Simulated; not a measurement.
The calculation used an electronic-structure code, DFT PBE, scalar-relativistic, plane waves, PAW. Settings: cutoff 420 eV, Γ-centred meshes spaced at most about 0.3 Å⁻¹, and about 0.25 Å⁻¹ or finer for metals (2π included), Gaussian smearing. Spin is collinear in cells that carry moments; the others ran without spin or lost their moments.

All energies are static (0 K, no zero-point motion).

Question: Which of these relaxed structures of VMoS4 is the lowest in energy?
A.
(parallel moments up to 0.5 μB)
```
CELL_PARAMETERS angstrom
2.06987 -6.63200 0.00000
2.06987 6.63200 0.00000
0.00000 0.00000 4.13975
ATOMIC_POSITIONS crystal
V 0.00000 0.00000 0.00000
Mo 0.50000 0.50000 0.50000
S 0.60816 0.39183 0.00000
S 0.10819 0.89181 0.50000
S 0.89181 0.10819 0.50000
S 0.39183 0.60816 0.00000
```

B.
(no moments)
```
CELL_PARAMETERS angstrom
3.17697 0.00000 0.00000
-1.58848 2.75134 0.00000
0.00000 0.00000 14.89930
ATOMIC_POSITIONS crystal
V 0.00000 0.00000 0.50000
Mo 0.00000 0.00000 0.00000
S 0.33333 0.66667 0.10503
S 0.33333 0.66667 0.59934
S 0.33333 0.66667 0.40066
S 0.33333 0.66667 0.89497
```

Answer: B. The other, A, lies 0.37 eV/atom higher. Forms: B P-6m2; A Cmmm. Counting S atoms around Mo and V (those within 1.25 times the shortest such distance or 1.15 times the sum of covalent radii, 1.27 where that leaves under three): B has V 6, Mo 6; A has V 8, Mo 8. Both come from invented guesses. The lowest form computed isn't among them: it has V and Mo ordered on 2H molybdenite sites, space group P-6m2 (No. 187), 20.6 Å³/atom and lies 8 meV/atom below the best shown.

Weakly bound directions are ill-defined at this level, which has no dispersion term (P-6m2, Cmmm), and this can change margins and order among such cells. In P-6m2 an odd number of electrons in the primitive cell allows no gap without spin; a larger cell or a magnetic state could open one. No Hubbard U is applied to the 3d shell of V. Another magnetic order may lie lower. Cells relaxed within their symmetry can be saddle points. Some candidate types were left out of the draw beforehand, so a known form may be missing.
